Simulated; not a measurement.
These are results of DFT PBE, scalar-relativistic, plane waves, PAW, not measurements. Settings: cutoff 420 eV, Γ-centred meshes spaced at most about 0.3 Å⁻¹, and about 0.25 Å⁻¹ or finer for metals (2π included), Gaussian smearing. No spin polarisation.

These are static total energies at zero pressure.

Two relaxed structures of Be3ZnO:

A.

```
Be Zn O
1.0
     4.68817    0.00000    0.00000
    -2.34408    4.06007    0.00000
     0.00000    0.00000    2.53846
Be Zn O
3 1 1
Cartesian
  1.1541 2.0404 0.0000
  0.0000 4.0393 0.0000
  -1.1541 2.0404 0.0000
  0.0000 0.0000 0.0000
  2.3441 1.3534 1.2692
```

B.

```
Be Zn O
1.0
     3.57793    0.00000    0.00000
     0.00000    3.57793    0.00000
     0.00000    0.00000    3.57793
Be Zn O
3 1 1
Direct
  0.00000 0.50000 0.50000
  0.50000 0.50000 0.00000
  0.50000 0.00000 0.50000
  0.00000 0.00000 0.00000
  0.50000 0.50000 0.50000
```

Question: Which form is favoured at zero pressure, and by what margin per atom?

Answer: A is lower, by 25 meV/atom. A has space group P-6m2 (No. 187), 9.7 Å³/atom and no gap on its mesh; B has the antiperovskite type, space group Pm-3m (No. 221), 9.2 Å³/atom and no gap. The lower one is the more open, so pressure narrows the difference. In A, Be is surrounded by 2 O at 1.87 Å, 4 Be at 2.31–2.38 Å, 2 Zn at 2.34 Å and 2 Be at 2.54 Å; Zn is surrounded by 6 Be at 2.34 Å and 2 Zn at 2.54 Å; O has 6 Be at 1.87 Å. In B, Be is surrounded by 2 O at 1.79 Å, 4 Zn at 2.53 Å and 8 Be at 2.53 Å; Zn has 12 Be at 2.53 Å; O is surrounded by 6 Be at 1.79 Å. Both come from invented guesses. Shaken at random and relaxed again, A falls into a cell with space group Cm (No. 8), 0.35 eV/atom lower and the lowest form computed, so it is a saddle point or a shallow minimum.

For metals, differences of a few meV/atom aren't resolved. Cells without such a test can be saddle points. Some structure types and database cells were kept out of the candidates from the start, so a known form may be missing.
